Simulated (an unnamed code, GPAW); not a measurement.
**Ballistic transport through naphthalene-2,6-dithiol between two Pd chains, from relaxation to T(E)**

Aim: the conductance of naphthalene-2,6-dithiol between two Pd chains after relaxation, and whether geometry, basis or functional moves it most.

Method: unnamed-code plane waves; relaxation of the junction with the lead ends held; PAW set soft_1, in the first sound run; inputs show where later runs differ, in GPAW 26.7.0 and the unnamed code.

### 1. The structure

The cell holds 34 atoms: 16 Pd, 2 S, 6 H and 10 C. Cell: a = 12.859 Å, b = 9.356 Å, c = 47.928 Å, α = 90.0°, β = 90.0°, γ = 90.0°. Regions: left lead, 8 atoms (8 Pd); channel, 18 atoms (2 S, 6 H and 10 C); right lead, 8 atoms (8 Pd). Vacuum lies along a and b. The structure is stacked along c, and the current runs across the ab planes.

### 2. Relaxing the atoms

Transmission follows bond lengths closely, so the atoms between the held lead ends are relaxed first, from a slightly shaken start that lets symmetry break.

input.yaml reads:

```yaml
crystal:
  lattice:
    - [12.8594511259, 0.0, 0.0]
    - [0.0, 9.3559798199, 0.0]
    - [0.0, 0.0, 47.9279989064]
  atoms:
    - { symbol: Pd, position: [0.5, 0.5, 0.0260807884] }
    - { symbol: Pd, position: [0.5, 0.5, 0.0782423653] }
    - { symbol: Pd, position: [0.5, 0.5, 0.1304039422] }
    - { symbol: Pd, position: [0.5, 0.5, 0.1825655191] }
    - { symbol: Pd, position: [0.5, 0.5, 0.234727096] }
    - { symbol: Pd, position: [0.5, 0.5, 0.2868886729] }
    - { symbol: Pd, position: [0.4999068592, 0.4959670604, 0.3406614311] }
    - { symbol: Pd, position: [0.5011239935, 0.5020635357, 0.3910816773] }
    - { symbol: S, position: [0.3842302438, 0.6529795921, 0.4162243985] }
    - { symbol: H, position: [0.5784810834, 0.654412659, 0.4466136371] }
    - { symbol: C, position: [0.4135898243, 0.6487899856, 0.451809789] }
    - { symbol: C, position: [0.5147464401, 0.6524043836, 0.4612921927] }
    - { symbol: H, position: [0.2547645138, 0.6497819145, 0.4655750435] }
    - { symbol: C, position: [0.3335290617, 0.6501453735, 0.4725394793] }
    - { symbol: H, position: [0.7086624661, 0.6550759131, 0.4854782575] }
    - { symbol: C, position: [0.5420111785, 0.6499904003, 0.4902536072] }
    - { symbol: C, position: [0.646481693, 0.6499795088, 0.4999302061] }
    - { symbol: C, position: [0.3554047781, 0.6504338862, 0.5000597811] }
    - { symbol: C, position: [0.4566196452, 0.6507039014, 0.5100999307] }
    - { symbol: H, position: [0.28707669, 0.6512595628, 0.5153344971] }
    - { symbol: C, position: [0.6656055729, 0.6543336549, 0.5276069101] }
    - { symbol: H, position: [0.7488994655, 0.6551648502, 0.5351136716] }
    - { symbol: C, position: [0.4811488417, 0.6570834752, 0.5383221573] }
    - { symbol: C, position: [0.5872714933, 0.6479279284, 0.5471877908] }
    - { symbol: H, position: [0.4209444915, 0.647951491, 0.5539548548] }
    - { symbol: S, position: [0.6198915995, 0.6473171989, 0.583701833] }
    - { symbol: Pd, position: [0.5018963661, 0.4987907857, 0.6092801507] }
    - { symbol: Pd, position: [0.50032542, 0.4945556064, 0.659322012] }
    - { symbol: Pd, position: [0.5, 0.5, 0.7131113271] }
    - { symbol: Pd, position: [0.5, 0.5, 0.765272904] }
    - { symbol: Pd, position: [0.5, 0.5, 0.8174344809] }
    - { symbol: Pd, position: [0.5, 0.5, 0.8695960578] }
    - { symbol: Pd, position: [0.5, 0.5, 0.9217576347] }
    - { symbol: Pd, position: [0.5, 0.5, 0.9739192116] }
kpoints:
  mp_grid: { grid: [1, 1, 2] }
hamiltonian:
  xc: pbe
  pseudopotentials: { kind: paw, paw: { folder: soft_1 } }
scf:
  occupations: { method: fermi_dirac, width: 0.1 }
relax:
  f_tol: 0.03
  max_steps: 80
  constraints: [{ sites: [0, 1, 2, 3, 4, 5, 28, 29, 30, 31, 32, 33] }]
```

The run is started by

```bash
$ dft run input.yaml --threads 4 --pin off --max-ram 8192MiB --backend cpu --events-out ev --progress --plain --runs-dir out
```

Numbers of over 12 decimals in the logs are rounded to 6 here.

The log of the run:

```text
Engine: dft, aarch64-unknown-linux-gnu
Pseudopotentials: kind: paw
Pseudopotential: Pd, paw, valence charge 18, recommended cutoff 420 eV (normal), soft_1/Pd.paw
Pseudopotential: S, paw, valence charge 6, recommended cutoff 420 eV (normal), soft_1/S.paw
Pseudopotential: H, paw, valence charge 1, recommended cutoff 420 eV (normal), soft_1/H.paw
Pseudopotential: C, paw, valence charge 4, recommended cutoff 420 eV (normal), soft_1/C.paw
Functional definition: PBE
  parameter kappa = 0.804
  parameter beta = 0.066725
  exchange = pbe_x(kappa = kappa, mu = beta*pi^2/3)
  correlation = pbe_c(beta = beta)
Crystal: 34 atoms, lattice volume = 5766.350 Å³
Basis set: ecut = 420 eV, 112841 PW (Γ), exchange–correlation on 180×128×648 points (8 copies of the dense FFT grid, shifted against one another)
Bands: 208, of which v1, the nominal top of the filled ones, is band 173 counted from 1 (172 counted from 0)
Symmetry: 1 space group operations
Space group: P1 (ITA 1), of the structure as read, at distance tolerance 1.8e-4 Å
k-points: 2
Non-local potential: Pd, projectors of the file, l = 0: 2, l = 1: 2, l = 2: 2, l = 3: 1
Non-local potential: S, projectors of the file, l = 0: 2, l = 1: 2, l = 2: 1
Non-local potential: H, projectors of the file, l = 0: 2, l = 1: 1
Non-local potential: C, projectors of the file, l = 0: 2, l = 1: 2, l = 2: 1
PAW form: soft (Blöchl's): semilocal exchange-correlation on the pseudo side does not see the compensation charge
PAW one-centre angular grid: Pd, 590 points (default); XC on 64 Gauss nodes
PAW one-centre angular grid: S, 110 points (default); XC on 64 Gauss nodes
PAW one-centre angular grid: H, 110 points (default); XC on 64 Gauss nodes
PAW one-centre angular grid: C, 110 points (default); XC on 64 Gauss nodes
Initial density: superposition of atomic densities (neutral atoms: chi_scale 0, normalization atom)
Initial wavefunctions: pseudopotential atomic-orbital guess
Functional: x = pbe(κ = 0.804, μ = 0.219515), c = pbe(β = 0.066725)
SCF iter   1: F=—  HF=-115979.452517 eV  |F-HF|=—  |Δ(HF+E_count)|=         —  Δρ=5.20e-2  dr2=5.12e2  ethr=3.10e-3  ⟨swp⟩=13.5  Hψ=2321  notcnv=0
preconditioner: auto → LDOS  [metal: Δε(μ)=0.106 eV  Ē_g=4.726 eV  σ=0.100 eV  W_gap=0.26  n_scr=516 (ndim 8)  ℏωp=7.0 eV  f_vac=0.823  D(μ)=34.70/eV (n_scr^D=116)  β→1.0]
SCF iter   2: F=—  HF=-116005.493748 eV  |F-HF|=—  |Δ(HF+E_count)|=    2.60e1  Δρ=5.72e-2  dr2=1.27e3  ethr=3.10e-3  ⟨swp⟩=15.0  Hψ=2645  notcnv=0  defer=2  recentre
SCF iter   3: F=—  HF=-115942.983014 eV  |F-HF|=—  |Δ(HF+E_count)|=    6.25e1  Δρ=1.85e-2  dr2=8.06e1  ethr=3.10e-3  ⟨swp⟩=5.0  Hψ=1915  notcnv=0  defer=40
SCF iter   4: F=—  HF=-115936.221495 eV  |F-HF|=—  |Δ(HF+E_count)|=    6.76e0  Δρ=7.38e-3  dr2=7.15e0  ethr=3.10e-3  ⟨swp⟩=5.0  Hψ=830  notcnv=0  defer=17
SCF iter   5: F=—  HF=-115935.493287 eV  |F-HF|=—  |Δ(HF+E_count)|=   7.28e-1  Δρ=4.12e-3  dr2=2.55e0  ethr=2.07e-3  ⟨swp⟩=3.0  Hψ=775  notcnv=0  defer=18
SCF iter   6: F=—  HF=-115935.243602 eV  |F-HF|=—  |Δ(HF+E_count)|=   2.50e-1  Δρ=2.66e-3  dr2=1.32e0  ethr=7.36e-4  ⟨swp⟩=3.0  Hψ=733  notcnv=0  defer=26
SCF iter   7: F=—  HF=-115935.192334 eV  |F-HF|=—  |Δ(HF+E_count)|=   5.13e-2  Δρ=1.46e-3  dr2=3.28e-1  ethr=3.81e-4  ⟨swp⟩=1.5  Hψ=631  notcnv=0  defer=27
SCF iter   8: F=—  HF=-115935.182916 eV  |F-HF|=—  |Δ(HF+E_count)|=   9.42e-3  Δρ=7.25e-4  dr2=8.18e-2  ethr=9.49e-5  ⟨swp⟩=2.0  Hψ=568  notcnv=0  defer=28
SCF iter   9: F=—  HF=-115935.181234 eV  |F-HF|=—  |Δ(HF+E_count)|=   1.68e-3  Δρ=3.61e-4  dr2=2.39e-2  ethr=2.36e-5  ⟨swp⟩=2.0  Hψ=516  notcnv=0  defer=28
SCF iter  10: F=—  HF=-115935.181363 eV  |F-HF|=—  |Δ(HF+E_count)|=   1.29e-4  Δρ=1.96e-4  dr2=6.60e-3  ethr=6.90e-6  ⟨swp⟩=2.0  Hψ=478  notcnv=0  defer=28
SCF iter  11: F=—  HF=-115935.182551 eV  |F-HF|=—  |Δ(HF+E_count)|=   1.19e-3  Δρ=1.13e-4  dr2=1.64e-3  ethr=1.91e-6  ⟨swp⟩=2.0  Hψ=490  notcnv=0  defer=28
SCF iter  12: F=—  HF=-115935.182627 eV  |F-HF|=—  |Δ(HF+E_count)|=   7.57e-5  Δρ=5.56e-5  dr2=3.84e-4  ethr=4.73e-7  ⟨swp⟩=2.0  Hψ=549  notcnv=0  defer=28
SCF iter  13: F=—  HF=-115935.182653 eV  |F-HF|=—  |Δ(HF+E_count)|=   2.66e-5  Δρ=2.65e-5  dr2=1.12e-4  ethr=1.11e-7  ⟨swp⟩=2.0  Hψ=539  notcnv=0  defer=28
SCF iter  14: F=-115935.182668 eV  HF=-115935.182672 eV  |F-HF|=4.01e-6  |Δ(HF+E_count)|=   1.83e-5  Δρ=1.32e-5  dr2=2.07e-5  ethr=6.50e-9  ⟨swp⟩=3.5  Hψ=1424  notcnv=0
SCF 1 converged in 14 iterations: F = -115935.182668 eV  dr2 = 2.07e-5
  greatest PAW one-centre occupation: 1.000 electrons in one spin orbital (limit 2), on the Pd atom at site 7 (counted from 0), in its partial waves of l = 0
relax step   1: F+E_penalty+E_count = -115935.18266778 eV  Δ(F+E_penalty+E_count) = +0.000e0 eV  max|allowed force component| = 2.929e0 eV/Å  Δτ_max = 0.0000 Å  (14 SCF iters, dr2 threshold 2.25e-5 eV, accepted)
Initial density: handed on by an earlier stage of this run
Initial wavefunctions: those handed on with the density
iter 1 solved again at ethr=7.08e-4 eV; its pass at ethr=3.10e-3 eV (dr2=2.45e0 eV) is discarded
SCF iter   1: F=—  HF=-115936.288698 eV  |F-HF|=—  |Δ(HF+E_count)|=         —  Δρ=6.41e-3  dr2=2.49e0  ethr=7.08e-4  ⟨swp⟩=2.0  Hψ=1494  notcnv=0  defer=28
preconditioner: auto → LDOS  [metal: Δε(μ)=0.046 eV  Ē_g=5.534 eV  σ=0.100 eV  W_gap=0.11  n_scr=516 (ndim 8)  ℏωp=7.2 eV  f_vac=0.820  D(μ)=52.16/eV (n_scr^D=204)  β→1.0]
SCF iter   2: F=—  HF=-115936.138471 eV  |F-HF|=—  |Δ(HF+E_count)|=   1.50e-1  Δρ=2.83e-3  dr2=7.96e-1  ethr=7.08e-4  ⟨swp⟩=3.0  Hψ=885  notcnv=0  defer=28
SCF iter   3: F=—  HF=-115935.897638 eV  |F-HF|=—  |Δ(HF+E_count)|=   2.41e-1  Δρ=5.97e-4  dr2=3.43e-2  ethr=2.30e-4  ⟨swp⟩=3.0  Hψ=882  notcnv=0  defer=28
SCF iter   4: F=—  HF=-115935.894504 eV  |F-HF|=—  |Δ(HF+E_count)|=   3.13e-3  Δρ=2.08e-4  dr2=4.49e-3  ethr=9.91e-6  ⟨swp⟩=2.5  Hψ=633  notcnv=0  defer=28
SCF iter   5: F=—  HF=-115935.894367 eV  |F-HF|=—  |Δ(HF+E_count)|=   1.37e-4  Δρ=1.23e-4  dr2=1.86e-3  ethr=1.30e-6  ⟨swp⟩=2.0  Hψ=500  notcnv=0  defer=28
SCF iter   6: F=—  HF=-115935.894445 eV  |F-HF|=—  |Δ(HF+E_count)|=   7.77e-5  Δρ=8.25e-5  dr2=8.27e-4  ethr=5.37e-7  ⟨swp⟩=2.0  Hψ=494  notcnv=0  defer=28
SCF iter   7: F=—  HF=-115935.894474 eV  |F-HF|=—  |Δ(HF+E_count)|=   2.89e-5  Δρ=3.44e-5  dr2=1.45e-4  ethr=2.39e-7  ⟨swp⟩=2.0  Hψ=546  notcnv=0  defer=28
SCF iter   8: F=-115935.894504 eV  HF=-115935.894514 eV  |F-HF|=9.50e-6  |Δ(HF+E_count)|=   4.01e-5  Δρ=1.58e-5  dr2=2.96e-5  ethr=2.89e-8  ⟨swp⟩=2.5  Hψ=1252  notcnv=0
SCF 2 converged in 8 iterations: F = -115935.894504 eV  dr2 = 2.96e-5
[...]
relax step  13: F+E_penalty+E_count = -115936.37196758 eV  Δ(F+E_penalty+E_count) = -4.921e-3 eV  max|allowed force component| = 6.472e-2 eV/Å  Δτ_max = 0.1999 Å  (10 SCF iters, dr2 threshold 2.68e-6 eV, accepted)
relax step  14: F+E_penalty+E_count = -115936.37521297 eV  Δ(F+E_penalty+E_count) = -3.245e-3 eV  max|allowed force component| = 6.391e-2 eV/Å  Δτ_max = 0.1467 Å  (9 SCF iters, dr2 threshold 2.20e-6 eV, accepted)
relax step  15: F+E_penalty+E_count = -115936.37766110 eV  Δ(F+E_penalty+E_count) = -2.448e-3 eV  max|allowed force component| = 4.013e-2 eV/Å  Δτ_max = 0.1244 Å  (9 SCF iters, dr2 threshold 3.35e-6 eV, accepted)
relax step  16: F+E_penalty+E_count = -115936.37868467 eV  Δ(F+E_penalty+E_count) = -1.024e-3 eV  max|allowed force component| = 2.392e-2 eV/Å  Δτ_max = 0.0815 Å  (10 SCF iters, accepted)
SCF iter   1: F=—  HF=-115936.403714 eV  |F-HF|=—  |Δ(HF+E_count)|=         —  Δρ=1.44e-3  dr2=9.64e-2  ethr=3.04e-4  ⟨swp⟩=3.5  Hψ=800  notcnv=0  defer=27
preconditioner: auto → LDOS  [metal: Δε(μ)=0.027 eV  Ē_g=5.529 eV  σ=0.100 eV  W_gap=0.07  n_scr=516 (ndim 8)  ℏωp=7.2 eV  f_vac=0.820  D(μ)=53.39/eV (n_scr^D=204)  β→1.0]
SCF iter   2: F=—  HF=-115936.393999 eV  |F-HF|=—  |Δ(HF+E_count)|=   9.72e-3  Δρ=7.23e-4  dr2=5.14e-2  ethr=2.79e-5  ⟨swp⟩=3.0  Hψ=912  notcnv=0  defer=27
SCF iter   3: F=—  HF=-115936.377669 eV  |F-HF|=—  |Δ(HF+E_count)|=   1.63e-2  Δρ=1.01e-4  dr2=4.84e-4  ethr=1.49e-5  ⟨swp⟩=3.0  Hψ=727  notcnv=0  defer=27
SCF iter   4: F=—  HF=-115936.377703 eV  |F-HF|=—  |Δ(HF+E_count)|=   3.35e-5  Δρ=3.61e-5  dr2=1.00e-4  ethr=1.40e-7  ⟨swp⟩=3.0  Hψ=720  notcnv=0  defer=27
SCF iter   5: F=—  HF=-115936.377653 eV  |F-HF|=—  |Δ(HF+E_count)|=   4.98e-5  Δρ=8.23e-6  dr2=6.62e-6  ethr=2.89e-8  ⟨swp⟩=2.0  Hψ=673  notcnv=0  defer=27
SCF iter   6: F=—  HF=-115936.378917 eV  |F-HF|=—  |Δ(HF+E_count)|=   1.26e-3  Δρ=6.18e-6  dr2=2.37e-6  ethr=1.91e-9  ⟨swp⟩=2.0  Hψ=607  notcnv=0  defer=27
SCF iter   7: F=—  HF=-115936.378919 eV  |F-HF|=—  |Δ(HF+E_count)|=   1.77e-6  Δρ=2.23e-6  dr2=4.78e-7  ethr=6.85e-10  ⟨swp⟩=2.5  Hψ=586  notcnv=0  defer=27
SCF iter   8: F=-115936.378919 eV  HF=-115936.378919 eV  |F-HF|=1.21e-7  |Δ(HF+E_count)|=   3.74e-7  Δρ=8.72e-7  dr2=6.96e-8  ethr=2.89e-11  ⟨swp⟩=5.0  Hψ=1504  notcnv=0
smearing: bands 172 to 174 share 2.664 electrons (they would hold 2.000 with every lower band full and every higher one empty; bands counted from 0; each is filled to between 0.4216 and 0.4805 of a full level; at each k-point the levels lie within 2.4e-2 eV, against a smearing width of 0.1000 eV). The entropy term TS of this state is 1.6823 eV
SCF 17 converged in 8 iterations: F = -115936.378919 eV  dr2 = 6.96e-8
relax step  17: F+E_penalty+E_count = -115936.37891928 eV  Δ(F+E_penalty+E_count) = -2.346e-4 eV  max|allowed force component| = 2.218e-2 eV/Å  Δτ_max = 0.0322 Å  (8 SCF iters, accepted)
SCF converged after 8 iterations
Free energy (F): -115936.378919 eV
Harris-Foulkes:  -115936.378919 eV  (|F-HF|=1.21e-7)
Internal energy: -115934.696577 eV  (E = F + TS)
E sigma→0 (E₀):  -115935.537748 eV
Entropy (-TS):   -1.682342 eV (-49.481 meV/atom)
Fermi energy:    -3.853119 eV
--- Per-component energies (eV) ---
  E_band       = -9341.028103
  E_kinetic    = 8374.013705
  E_local      = -125211.783577  (includes V_loc(G=0)·N_el)
  E_nonlocal   = 6280.663546
  E_hartree    = 55877.625865
  E_xc         = -2864.490163
  E_vxc        = -3539.149497  (∫ρ·V_xc dr)
  E_paw        = -63237.297839  (= ΣΔE_a)
  E_vpaw       = -7000.026006  (= ΣTr[D̂ρ^β])
  E_aug_tail   = -0.002568  (compensation charges beyond the density's cutoff)
  E_ewald      = 4846.574455
  E_smearing   = -1.682342  (= −TS)
  E_closure    = 0.000000  (closes the sum)
  Σ components = -115936.378919   (vs F -115936.378919, Δ=0.00e0)
--- Forces (eV/Å), atoms counted from 1 ---
  atom   1  Pd    -0.00091836     0.00012628    -0.00781051
  atom   2  Pd    -0.00258635     0.00062757     0.00598270
  atom   3  Pd    -0.00377520     0.00144404    -0.00464912
  atom   4  Pd    -0.01169480     0.00567495     0.01445753
  atom   5  Pd    -0.01518376     0.00695026     0.09410476
  atom   6  Pd     0.04280922    -0.01346493    -0.10067764
  atom   7  Pd     0.00116078    -0.00061371    -0.00589044
  atom   8  Pd     0.00449206     0.00047583    -0.00283359
  atom   9  S     -0.00124468     0.00669011     0.01418015
  atom  10  H     -0.00191985     0.00046665    -0.00141111
  atom  11  C     -0.00839532    -0.02218430    -0.01300466
  atom  12  C      0.00675513     0.00933202     0.01244327
  atom  13  H     -0.00006108    -0.00049292     0.00247589
  atom  14  C      0.00218140     0.01052023    -0.00492310
  atom  15  H     -0.00045600    -0.00210498     0.00101840
  atom  16  C      0.00723993    -0.00203452    -0.01036961
  atom  17  C     -0.00040936    -0.00117226    -0.00279340
  atom  18  C      0.00192857    -0.00013310     0.00032788
  atom  19  C     -0.00540753     0.00130052     0.01291112
  atom  20  H      0.00023893    -0.00445068    -0.00135019
  atom  21  C     -0.00698882     0.00298165     0.00862584
  atom  22  H      0.00055080    -0.00050512    -0.00307100
  atom  23  C     -0.01095240     0.00344549    -0.01471996
  atom  24  C      0.01224417    -0.00762887     0.00761349
  atom  25  H      0.00310855    -0.00030439     0.00255475
  atom  26  S      0.00199972     0.00427491    -0.01149865
  atom  27  Pd    -0.00517635     0.00019146     0.00354426
  atom  28  Pd    -0.00123559    -0.00097203     0.00644727
  atom  29  Pd    -0.04223586    -0.01426182     0.10035615
  atom  30  Pd     0.01509360     0.00731990    -0.09391814
  atom  31  Pd     0.01158786     0.00597087    -0.01473637
  atom  32  Pd     0.00376349     0.00154137     0.00484528
  atom  33  Pd     0.00256360     0.00068070    -0.00603363
  atom  34  Pd     0.00091372     0.00014927     0.00780378
  max |Σ_I F_I| component: 1.60e-4 eV/Å
--- Relaxed structure (17 steps of the walk, 17 accepted, 0 SCFs on fresh bases) ---
  F+E_penalty+E_count = -115936.37891928 eV   max|allowed force component| = 2.218e-2 eV/Å
  atoms:
    - { symbol: Pd, position: [0.5, 0.5, 0.026081] }
    - { symbol: Pd, position: [0.5, 0.5, 0.078242] }
    - { symbol: Pd, position: [0.5, 0.5, 0.130404] }
    - { symbol: Pd, position: [0.5, 0.5, 0.182566] }
    - { symbol: Pd, position: [0.5, 0.5, 0.234727] }
    - { symbol: Pd, position: [0.5, 0.5, 0.286889] }
    - { symbol: Pd, position: [0.442496, 0.531277, 0.336419] }
    - { symbol: Pd, position: [0.530539, 0.502764, 0.384684] }
    - { symbol: S, position: [0.399967, 0.512263, 0.414341] }
    - { symbol: H, position: [0.599254, 0.515796, 0.448262] }
    - { symbol: C, position: [0.431138, 0.514914, 0.449714] }
    - { symbol: C, position: [0.530891, 0.515620, 0.461764] }
    - { symbol: H, position: [0.265271, 0.515090, 0.458894] }
    - { symbol: C, position: [0.342806, 0.515330, 0.468096] }
    - { symbol: H, position: [0.713820, 0.517855, 0.490102] }
    - { symbol: C, position: [0.544635, 0.516234, 0.490869] }
    - { symbol: C, position: [0.645309, 0.517096, 0.503544] }
    - { symbol: C, position: [0.354749, 0.515841, 0.496496] }
    - { symbol: C, position: [0.455427, 0.515901, 0.509167] }
    - { symbol: H, position: [0.286240, 0.516159, 0.509939] }
    - { symbol: C, position: [0.657260, 0.516867, 0.531942] }
    - { symbol: H, position: [0.734790, 0.517342, 0.541147] }
    - { symbol: C, position: [0.469178, 0.515581, 0.538272] }
    - { symbol: C, position: [0.568921, 0.515667, 0.550326] }
    - { symbol: H, position: [0.400796, 0.515316, 0.551768] }
    - { symbol: S, position: [0.600095, 0.513666, 0.585697] }
    - { symbol: Pd, position: [0.469556, 0.502455, 0.615338] }
    - { symbol: Pd, position: [0.557210, 0.533104, 0.663600] }
    - { symbol: Pd, position: [0.5, 0.5, 0.713111] }
    - { symbol: Pd, position: [0.5, 0.5, 0.765273] }
    - { symbol: Pd, position: [0.5, 0.5, 0.817434] }
    - { symbol: Pd, position: [0.5, 0.5, 0.869596] }
    - { symbol: Pd, position: [0.5, 0.5, 0.921758] }
    - { symbol: Pd, position: [0.5, 0.5, 0.973919] }
```

Wall time 12 min (4 threads of Arm Neoverse V2, shared host); peak memory 6.5 GiB.

Step by step:

```tsv
step	energy less that of the first step (eV)	largest force component (eV/Å)
1	0.0000	2.9286
2	-0.7118	1.2125
3	-0.8554	0.4018
4	-0.9513	0.2060
5	-1.0194	0.1057
6	-1.0773	0.0714
7	-1.1247	0.1250
8	-1.1503	0.1250
9	-1.1605	0.1668
10	-1.1680	0.1068
11	-1.1782	0.0987
12	-1.1844	0.0715
13	-1.1893	0.0647
14	-1.1925	0.0639
15	-1.1950	0.0401
16	-1.1960	0.0239
17	-1.1963	0.0222
```

The atoms that moved most (Å):

```tsv
atom	dx	dy	dz	length
S9	0.202	-1.317	-0.090	1.335
H22	-0.181	-1.289	0.289	1.334
C23	-0.154	-1.324	-0.002	1.333
H10	0.267	-1.297	0.079	1.326
H13	0.135	-1.260	-0.320	1.307
C21	-0.107	-1.286	0.208	1.307
H15	0.066	-1.284	0.222	1.305
C12	0.208	-1.280	0.023	1.297
```

Final coordinates:

```cif
data_structure
_symmetry_space_group_name_H-M 'P 1'
_symmetry_Int_Tables_number 1
_cell_length_a 12.8595
_cell_length_b 9.3560
_cell_length_c 47.9280
_cell_angle_alpha 90.000
_cell_angle_beta 90.000
_cell_angle_gamma 90.000
_cell_volume 5766.35
loop_
_atom_site_label
_atom_site_type_symbol
_atom_site_fract_x
_atom_site_fract_y
_atom_site_fract_z
_atom_site_occupancy
Pd1 Pd 0.50000 0.50000 0.02608 1
Pd2 Pd 0.50000 0.50000 0.07824 1
Pd3 Pd 0.50000 0.50000 0.13040 1
Pd4 Pd 0.50000 0.50000 0.18257 1
Pd5 Pd 0.50000 0.50000 0.23473 1
Pd6 Pd 0.50000 0.50000 0.28689 1
Pd7 Pd 0.44250 0.53128 0.33642 1
Pd8 Pd 0.53054 0.50276 0.38468 1
S9 S 0.39997 0.51226 0.41434 1
H10 H 0.59925 0.51580 0.44826 1
C11 C 0.43114 0.51491 0.44971 1
C12 C 0.53089 0.51562 0.46176 1
H13 H 0.26527 0.51509 0.45889 1
C14 C 0.34281 0.51533 0.46810 1
H15 H 0.71382 0.51786 0.49010 1
C16 C 0.54463 0.51623 0.49087 1
C17 C 0.64531 0.51710 0.50354 1
C18 C 0.35475 0.51584 0.49650 1
C19 C 0.45543 0.51590 0.50917 1
H20 H 0.28624 0.51616 0.50994 1
C21 C 0.65726 0.51687 0.53194 1
H22 H 0.73479 0.51734 0.54115 1
C23 C 0.46918 0.51558 0.53827 1
C24 C 0.56892 0.51567 0.55033 1
H25 H 0.40080 0.51532 0.55177 1
S26 S 0.60010 0.51367 0.58570 1
Pd27 Pd 0.46956 0.50246 0.61534 1
Pd28 Pd 0.55721 0.53310 0.66360 1
Pd29 Pd 0.50000 0.50000 0.71311 1
Pd30 Pd 0.50000 0.50000 0.76527 1
Pd31 Pd 0.50000 0.50000 0.81743 1
Pd32 Pd 0.50000 0.50000 0.86960 1
Pd33 Pd 0.50000 0.50000 0.92176 1
Pd34 Pd 0.50000 0.50000 0.97392 1
```

This step gave:

```
free energy         : -115936.3789 eV
smearing term TS    : 1.682 eV
symmetry operations : 1
```

The relaxation lowered the energy of the cell by 1.20 eV.

[end of part 1 of 4]

[Logs are printed without paths, hosts, clocks, repeated set-up lines and the standing remarks that a program may print on its own settings, such as how far it seeks lower states.]

[Hosts, paths, dates, database ids (printed as entryN), source tags and the programs' standing remarks are cut or masked in the printed files.]
